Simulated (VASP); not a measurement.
# Si8H in VASP: work function with PBE

Aim: the work function of Si8H with PBE.

Program: VASP 6.6.1. These are calculated values, not measurements. Logs are shortened: lines on timing, memory, paths and dates and some standing lists are left out, and cuts for length are marked.

## Step 1: The slab as given

The cell holds a slab with vacuum, 9 atoms: a = 3.867 Å, b = 3.867 Å, c = 33.735 Å, α = 90.00°, β = 90.00°, γ = 120.00°.

The cell was built by a generator and needn't be a form met in nature.

## Step 2: Work function, PBE

INCAR reads:

```
SYSTEM = Si8H
PREC     = Accurate       ! precision mode
ENCUT    = 520            ! plane-wave cutoff, eV
EDIFF    = 1E-7           ! SCF threshold, eV
ISMEAR   = 0              ! smearing method
SIGMA    = 0.05           ! smearing width, eV
LREAL    = .False.        ! projectors in reciprocal space
LASPH    = .True.         ! aspherical terms in the spheres
NELM     = 60             ! most SCF steps
ALGO     = Fast           ! electronic algorithm
ISIF     = 2              ! what is computed and relaxed
LWAVE    = .False.        ! write WAVECAR
LCHARG   = .True.         ! write CHGCAR
LDIPOL   = .True.       
IDIPOL   = 3            
DIPOL    = 0.5 0.5 0.500
GGA      = PE             ! functional
LVHAR    = .True.       
LVACPOTAV= .True.       
KPAR     = 2
```

KPOINTS reads:

```
regular mesh
0
Gamma
  10 10 1
  0 0 0
```

POSCAR reads:

```
Si8H                                    
1.0
    3.8668983000      0.0000000000      0.0000000000
   -1.9334491000      3.3488322000      0.0000000000
    0.0000000000      0.0000000000     33.7346125700
  Si              H             
     8     1
Direct
     0.0000000000000000    0.0000000000000000    0.3713706338645282
     0.6666669999999968    0.3333330000000032    0.3939243509888877
     0.6666669999999968    0.3333330000000032    0.4640251588357747
     0.3333330000000032    0.6666669999999968    0.4874041184151362
     0.3333330000000032    0.6666669999999968    0.5577873445381158
     0.0000000000000000    0.0000000000000000    0.5807433159363741
     0.0000000000000000    0.0000000000000000    0.6514832858027023
     0.6666669999999968    0.3333330000000032    0.6700255686613965
     0.0000000000000000    0.0000000000000000    0.3267815429570914
```

Potentials or basis: VASP PAW PBE potentials, release 64 (Si, H).

The run is started by

```
$ cat potpaw_PBE.64/Si/POTCAR potpaw_PBE.64/H/POTCAR > POTCAR
$ mpirun -np 2 vasp_std > vasp.out
```

OUTCAR:

```text
SYSTEM = Si8H
   PREC = Accurate
   ENCUT = 520
   EDIFF = 1E-7
   ISMEAR = 0
   LREAL = .False.
   LASPH = .True.
   NELM = 60
   ISIF = 2
   GGA = PE

 ion  position               nearest neighbor table
   1  0.000  0.000  0.371-   9 1.50   2 2.36   2 2.36   2 2.36
   2  0.667  0.333  0.394-   1 2.36   1 2.36   1 2.36   3 2.36
   3  0.667  0.333  0.464-   2 2.36   4 2.37   4 2.37   4 2.37
   4  0.333  0.667  0.487-   3 2.37   3 2.37   3 2.37   5 2.37
   5  0.333  0.667  0.558-   6 2.36   6 2.36   6 2.36   4 2.37
   6  0.000  0.000  0.581-   5 2.36   5 2.36   5 2.36   7 2.39
   7  0.000  0.000  0.651-   8 2.32   8 2.32   8 2.32   6 2.39
   8  0.667  0.333  0.670-   7 2.32   7 2.32   7 2.32
   9  0.000  0.000  0.327-   1 1.50

  LATTYP: Found a hexagonal cell.
 ALAT       =     3.8668983000
 C/A-ratio  =     8.7239461586

  Lattice vectors:

 A1 = (   3.8668983000,   0.0000000000,   0.0000000000)
 A2 = (  -1.9334491000,   3.3488322000,   0.0000000000)
 A3 = (   0.0000000000,   0.0000000000,  33.7346125700)

Analysis of symmetry for initial positions (statically):
=====================================================================
 Subroutine PRICEL returns:
 Original cell was already a primitive cell.

 Routine SETGRP: Setting up the symmetry group for a
 hexagonal supercell.

 Subroutine GETGRP returns: Found  6 space group operations
 (whereof  6 operations were pure point group operations)
 out of a pool of 24 trial point group operations.

The static configuration has the point symmetry C_3v.

Analysis of symmetry for dynamics (positions and initial velocities):
=====================================================================
 Subroutine PRICEL returns:
 Original cell was already a primitive cell.

 Routine SETGRP: Setting up the symmetry group for a
 hexagonal supercell.

 Subroutine GETGRP returns: Found  6 space group operations
 (whereof  6 operations were pure point group operations)
 out of a pool of 24 trial point group operations.

The dynamic configuration has the point symmetry C_3v.

 Subroutine INISYM returns: Found  6 space group operations
 (whereof  6 operations are pure point group operations),
 and found     1 'primitive' translations

----------------------------------------------------------------------------------------

                                     Primitive cell

  volume of cell :     436.8495

  direct lattice vectors                    reciprocal lattice vectors
     3.866898300  0.000000000  0.000000000     0.258605198  0.149305775  0.000000000
    -1.933449100  3.348832200  0.000000000     0.000000000  0.298611558  0.000000000
     0.000000000  0.000000000 33.734612570     0.000000000  0.000000000  0.029643145

  length of vectors
     3.866898300  3.866898308 33.734612570     0.298611558  0.298611558  0.029643145

  position of ions in fractional coordinates (direct lattice)
     0.000000000  0.000000000  0.371370634
     0.666667000  0.333333000  0.393924351
     0.666667000  0.333333000  0.464025159
     0.333333000  0.666667000  0.487404118
     0.333333000  0.666667000  0.557787345
     0.000000000  0.000000000  0.580743316
     0.000000000  0.000000000  0.651483286
     0.666667000  0.333333000  0.670025569
     0.000000000  0.000000000  0.326781543

  ion indices of the primitive-cell ions
   primitive index   ion index
                 1           1
                 2           2
                 3           3
                 4           4
                 5           5
                 6           6
                 7           7
                 8           8
                 9           9

----------------------------------------------------------------------------------------

 KPOINTS: regular mesh

Automatic generation of k-mesh.
 Grid dimensions read from file:
 generate k-points for:   10   10    1

 Generating k-lattice:

  Cartesian coordinates                     Fractional coordinates (reciprocal lattice)
     0.025860520  0.014930578  0.000000000     0.100000000 -0.000000000  0.000000000
     0.000000000  0.029861156  0.000000000     0.000000000  0.100000000  0.000000000
     0.000000000  0.000000000  0.029643145     0.000000000  0.000000000  1.000000000

  Length of vectors
     0.029861156  0.029861156  0.029643145

  Shift w.r.t. Gamma in fractional coordinates (k-lattice)
     0.000000000  0.000000000  0.000000000

 Subroutine IBZKPT returns following result:
 ===========================================

 Found     14 irreducible k-points:

 Following reciprocal coordinates:
            Coordinates               Weight
  0.000000  0.000000  0.000000      1.000000
  0.100000  0.000000  0.000000      6.000000
  0.200000  0.000000  0.000000      6.000000
  0.300000  0.000000  0.000000      6.000000
  0.400000  0.000000  0.000000      6.000000
  0.500000  0.000000  0.000000      3.000000
  0.100000  0.100000  0.000000      6.000000
  0.200000  0.100000  0.000000     12.000000
  0.300000  0.100000  0.000000     12.000000
  0.400000  0.100000  0.000000     12.000000
  0.200000  0.200000  0.000000      6.000000
  0.300000  0.200000  0.000000     12.000000
  0.400000  0.200000  0.000000      6.000000
  0.300000  0.300000  0.000000      6.000000
   k-points           NKPTS =     14   k-points in BZ     NKDIM =     14   number of bands    NBANDS=     21
   number of dos      NEDOS =    301   number of ions     NIONS =      9
   total plane-waves  NPLWV = 226800
   dimension x,y,z NGX =    30 NGY =   30 NGZ =  252
   dimension x,y,z NGXF=    60 NGYF=   60 NGZF=  504
   ions per type =               8   1
   NGX,Y,Z   is equivalent  to a cutoff of  12.90, 12.90, 12.42 a.u.
   NGXF,Y,Z  is equivalent  to a cutoff of  25.80, 25.80, 24.84 a.u.
 SYSTEM =  Si8H
   PREC   = accura    normal or accurate (medium, high low for compatibility)
   ISTART =      0    job   : 0-new  1-cont  2-samecut
   ICHARG =      2    charge: 1-file 2-atom 10-const
   ISPIN  =      1    spin polarized calculation?
   LNONCOLLINEAR =      F non collinear calculations
   LSORBIT =      F    spin-orbit coupling
   LASPH  =      T    aspherical Exc in radial PAW
   ENCUT  =  520.0 eV  38.22 Ry    6.18 a.u.   7.19  7.19 62.72*2*pi/ulx,y,z
   NELM   =     60;   NELMIN=  2; NELMDL= -5     # of ELM steps
   EDIFF  = 0.1E-06   stopping-criterion for ELM
   LREAL  =      F    real-space projection
   EDIFFG = 0.1E-05   stopping-criterion for IOM
   NSW    =      0    number of steps for IOM
   IBRION =     -1    ionic relax: 0-MD 1-quasi-New 2-CG
   NFREE  =      0    steps in history (QN), initial steepest desc. (CG)
   ISIF   =      2    stress and relaxation
   ISYM   =      2    0-nonsym 1-usesym 2-fastsym
   POTIM  = 0.5000    time-step for ionic-motion
   TEBEG  =    0.0;   TEEND  =   0.0 temperature during run
   PSTRESS=    0.0 pullay stress
   NELECT =      33.0000    total number of electrons
   NUPDOWN=      -1.0000    fix difference up-down
   EMIN   =  10.00;   EMAX   =-10.00  energy-range for DOS
   EFERMI =   0.00;   METHOD = LEGACY
   ISMEAR =     0;   SIGMA  =   0.05  broadening in eV -4-tet -1-fermi 0-gaus
   EFERMI_NEDOS =   21; number of points for ismear=-14 and -15
   IALGO  =     68    algorithm
   IMIX   =      4    mixing-type and parameters
     AMIX     =   0.40;   BMIX     =  1.00
     AMIX_MAG =   1.60;   BMIX_MAG =  1.00
  volume/ion in A,a.u.               =      48.54       327.56
  Fermi-wavevector in a.u.,A,eV,Ry     =   0.692047  1.307779  6.516223  0.478929
  Thomas-Fermi vector in A             =   1.773869
   LORBIT       =      0    0 simple, 1 ext, 2 COOP (PROOUT), +10 PAW based schemes
   GGA     = PE    functional components
   LHFCALC =     F    Hartree Fock is set to
   AEXX    =    0.0000 exact exchange contribution
   IVDW    =     0    specifies the selected vdW correction
   LEPSILON=     F    determine dielectric tensor
   LRPA    =     F    only Hartree local field effects (RPA)
 non-spin polarized calculation
 RMM-DIIS sequential band-by-band and
 Gauss-broadening in eV      SIGMA  =   0.05
  energy-cutoff  :      520.00
  volume of cell :      436.85
 maximum number of plane-waves:     11823
 NGX is ok and might be reduce to    30
   NGX = 15   NGY = 15   NGZ =125

 dipolmoment           0.000000      0.000000     -0.010468 electrons x Angstroem

 number of electron      33.0000003 magnetization

 dipolmoment           0.000000      0.000000      0.016253 electrons x Angstroem

 Free energy of the ion-electron system (eV)
  ---------------------------------------------------
  ext. energy  EPLUGINS =         0.00000000
  ---------------------------------------------------
  free energy    TOTEN  =       -45.42109167 eV

  energy without entropy =      -45.41585166  energy(sigma->0) =      -45.41847167

 E-fermi :  -0.5851     XC(G=0):  -3.9804

 val. band max:       -0.6425361525   @ k =   0.3000   0.2000   0.0000
 cond. band min:      -0.5812526500   @ k =   0.3000   0.0000   0.0000
 fundamental gap:      0.0612835025
 Fermi energy:        -0.5850941613

 k-point     1 :       0.0000    0.0000    0.0000
  band No.  band energies     occupation
      1     -12.5245      2.00000
      2     -12.0994      2.00000
      3     -11.4160      2.00000
      4     -10.6760      2.00000
      5      -7.3355      2.00000
      6      -6.0699      2.00000
[... 13 lines left out ...]
     20       1.3823      0.00000
     21       1.9321      0.00000

 k-point     2 :       0.1000    0.0000    0.0000
  band No.  band energies     occupation
      1     -12.4103      2.00000
      2     -11.9861      2.00000
      3     -11.3038      2.00000
      4     -10.5627      2.00000
      5      -7.2893      2.00000
      6      -6.0366      2.00000
[... 280 lines left out ...]
 k-point    14 :       0.3000    0.3000    0.0000
  band No.  band energies     occupation
      1      -9.8355      2.00000
      2      -9.5915      2.00000
      3      -9.2637      2.00000
      4      -8.8327      2.00000
      5      -8.1914      2.00000
      6      -7.7203      2.00000
[... 13 lines left out ...]
     20       1.9346      0.00000
     21       2.9034      0.00000

------------------------ aborting loop because EDIFF is reached ----------------------------------------

 vacuum level on the upper side and lower side of the slab       (xc-potential included)         0.000        -0.164

  FORCE on cell =-STRESS in cart. coord.  units (eV):
  Direction    XX          YY          ZZ          XY          YZ          ZX
  --------------------------------------------------------------------------------------
  -------------------------------------------------------------------------------------
  Total        0.6275501      0.6275501     -0.0260025      0.0000000      0.0000000     -0.0000000
  in kB        2.3015855      2.3015855     -0.0953660      0.0000000      0.0000000     -0.0000000
  external PRESSURE =       1.5026017 kB  Pullay stress =       0.0000000 kB

 VOLUME and BASIS-vectors are now :
 -----------------------------------------------------------------------------
  energy-cutoff  :      520.00
  volume of cell :      436.85
      direct lattice vectors                 reciprocal lattice vectors
     3.866898300  0.000000000  0.000000000     0.258605198  0.149305775  0.000000000
    -1.933449100  3.348832200  0.000000000     0.000000000  0.298611558  0.000000000
     0.000000000  0.000000000 33.734612570     0.000000000  0.000000000  0.029643145

 POSITION                                       TOTAL-FORCE (eV/Angst)
 -----------------------------------------------------------------------------------
      0.00000      0.00000     12.52804        -0.000000      0.000000     -0.001596
      1.93345      1.11628     13.28889         0.000000     -0.000000      0.001991
      1.93345      1.11628     15.65371        -0.000000      0.000000     -0.000219
     -0.00000      2.23256     16.44239         0.000000      0.000000     -0.001971
     -0.00000      2.23256     18.81674        -0.000000     -0.000000      0.001411
      0.00000      0.00000     19.59115        -0.000000      0.000000      0.000033
      0.00000      0.00000     21.97754        -0.000000      0.000000     -0.001321
      1.93345      1.11628     22.60305         0.000000      0.000000      0.001398
      0.00000      0.00000     11.02385        -0.000000      0.000000      0.000276
 -----------------------------------------------------------------------------------
    total drift:                               -0.000068      0.000039      0.000120

  FREE ENERGIE OF THE ION-ELECTRON SYSTEM (eV)
  ---------------------------------------------------
  free  energy   TOTEN  =       -45.4210916722 eV

  energy  without entropy=      -45.4158516638  energy(sigma->0) =      -45.41847167

 vacuum level on the upper side and lower side of the slab         4.011         3.784
```

Wall time 2 min (2 MPI ranks of Intel Xeon 6975P-C (Granite Rapids), shared host); peak memory 0.55 GiB.

Results:

```yaml
Free_energy: -45.4211 eV
Band_gap_on_the_k_mesh: none (metal or under the smearing width)
Work_function_of_the_upper_face: 4.60 eV
Work_function_of_the_lower_face: 4.37 eV
```
